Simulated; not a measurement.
CdO: relaxation of cell and atoms

Level of theory: DFT, PBE, PAW with the program's default frozen-core files, scalar-relativistic.

Command: `dft run input.yaml --threads 1 --pin off --max-ram 2048MiB --backend cpu --events-out ev --progress --plain --runs-dir out` The run took 11 s on 1 thread of Arm Neoverse V2 (shared host), peak memory 0.32 GiB.

```yaml
crystal:
  lattice:
    - [3.1170613582, 0.0, 0.0]
    - [0.0, 3.1170613582, 0.0]
    - [0.0, 0.0, 3.1170613582]
  atoms:
    - { symbol: Cd, position: [0.0, 0.0, 0.0] }
    - { symbol: O, position: [0.5, 0.5, 0.5] }
kpoints:
  mp_grid: { grid: [13, 13, 13] }
scf:
  occupations: { method: fermi_dirac, width: 0.03 }
hamiltonian:
  xc: pbe
  pseudopotentials: { kind: paw }
output:
  forces: true
  stress: true
relax:
  f_tol: 0.005
  max_steps: 80
  cell: {}
```

The cell is built from the CsCl type as a first guess.

The cutoff is 420 eV; energies and pressures of the walk include the program's estimate of the Pulay term.

Each frame lists the cell vectors (Å), then Cartesian positions (Å); symmetry keeps all forces zero. Free energies count from the first step, -8820.3557 eV.

The walk took 7 evaluations in all; steps that aren't listed are left out.

Step 1: E = 0.0 meV, P = -15.06 GPa

```
cell 3.1171 0.0000 0.0000 0.0000 3.1171 0.0000 0.0000 0.0000 3.1171
Cd    0.0000    0.0000    0.0000
O     1.5585    1.5585    1.5585
```

Step 2:

```
cell 2.9651 0.0000 0.0000 0.0000 2.9651 0.0000 0.0000 0.0000 2.9651
Cd    0.0000    0.0000    0.0000
O     1.4826    1.4826    1.4826
```

Step 3: E = -291.7 meV, P = 1.53 GPa

```
cell 2.9249 0.0000 0.0000 0.0000 2.9249 0.0000 0.0000 0.0000 2.9249
Cd    0.0000    0.0000    0.0000
O     1.4624    1.4624    1.4624
```

Step 4: E = -292.1 meV, P = 0.00 GPa

```
cell 2.9363 0.0000 0.0000 0.0000 2.9363 0.0000 0.0000 0.0000 2.9363
Cd    0.0000    0.0000    0.0000
O     1.4682    1.4682    1.4682
```

Step 5: E = -284.9 meV, P = -0.50 GPa (the cell of the step before, solved again on a basis chosen afresh, hence the jump)

**Question.** Give the energy, pressure of step 2.

**Answer.** E = -281.1 meV, P = -3.48 GPa
```
Cd    0.0000    0.0000    0.0000
O     1.4826    1.4826    1.4826
```

**Question.** How does the relaxation end?

**Answer.** It converges, with a = 2.933 Å, b = 2.933 Å, c = 2.933 Å, α = 90.00°, β = 90.00°, γ = 90.00° (conventional cell, space group Pm-3m). The last solve (on a basis chosen afresh for the final cell, so its energy is not quite comparable) gives E = -285.0 meV, P = -0.01 GPa:
```
cell 2.9325 0.0000 0.0000 0.0000 2.9325 0.0000 0.0000 0.0000 2.9325
Cd    0.0000    0.0000    0.0000
O     1.4663    1.4663    1.4663
```
